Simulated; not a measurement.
**Structure optimisation: molybdenum, fcc**

Theory: DFT, PBE, plane waves (420 eV) with PAW, scalar-relativistic.

k-point mesh 14×14×14, Fermi-Dirac smearing 0.1 eV, no spin polarisation. Cell and atoms relax.

Starting structure:

```
Mo
1.0
     0.00000    1.98267    1.98267
     1.98267    0.00000    1.98267
     1.98267    1.98267    0.00000
Mo
1
Direct
  0.00000 0.00000 0.00000
```

**Question.** What cell does the relaxation end in?

**Answer.** Fm-3m with a = 4.003 Å; 16.04 Å³ per atom against 15.59 at the start (2.9 %).

**Question.** How much energy does the relaxation gain?

**Answer.** 9.6 meV per atom.

Run time: the PBE relaxation behind this took 8.8 s on one thread of Intel Xeon Platinum 8259CL (Skylake/Cascade Lake). The host was shared, so the time is rough. The program was a development build.
